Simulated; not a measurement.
This NdS2 structure is the end of a relaxation. The cell was found from a structure generator's guess, not taken from experiment.

All numbers below come from DFT PBE, scalar-relativistic, plane waves, PAW, and for the lanthanide a 4f-in-core norm-conserving potential. Cutoff 660 eV, Γ-centred mesh, Gaussian smearing, no spin polarisation.

```
CELL_PARAMETERS angstrom
0.00000 3.37187 3.37187
3.37187 0.00000 3.37187
3.37187 3.37187 0.00000
ATOMIC_POSITIONS crystal
Nd 0.00000 0.00000 0.00000
S 0.75000 0.75000 0.75000
S 0.25000 0.25000 0.25000
```

The zero of energy is the elements' standard structures at the same level; no fitted shifts are applied.

Task: Find its symmetry and describe it.

Result: Fm-3m (No. 225), the fluorite type. Conventional cell: a = 6.744 Å. Around Nd lie 8 S at 2.92 Å; around S lie 4 Nd at 2.92 Å and 6 S at 3.37 Å.

Task: How far does it lie from the elements in energy?

Result: −1.41 eV/atom. A negative formation energy is needed for stability but isn't enough: competing phases decide.

Task: Is it a metal?

Result: Yes, bands cross the Fermi level on the 12×12×12 mesh.

The last run used a 12×12×12 mesh for its 3-atom cell and Gaussian smearing of 0.10 eV. An odd number of valence electrons (the lanthanide is held trivalent, its 4f shell in the core) allows no gap without spin; another valence of the lanthanide, a larger cell or a magnetic state could open one. The cell is a metal run without spin; a magnetic state may lie lower. The reference form of S is held partly by dispersion forces, which this level lacks. Symmetry constrained the relaxation, so the result can be a saddle point.

The lanthanide is trivalent by construction, without f bands, f moments or other valences. The reference runs of the other elements, and any phases without the lanthanide, used 420 eV, which shifts energies against them by under 10 meV/atom. The lanthanide's reference is the lowest of its hcp, dhcp and fcc cells.

Wall time of the runs with 3 atoms in the input, where recorded: PBE single point, 11 s; PBE cell relaxation (2 runs), 2.8 to 4.3 min each. They ran on one thread of Intel Xeon at 2.5 GHz (Skylake/Cascade Lake). Launch command: `dft run input.yaml --threads 1 --pin off --max-ram 2560MiB --backend cpu --events-out ev --progress --plain --runs-dir out`. Each time covers all that its run computed. The hosts were shared with other jobs. The program was a development build.
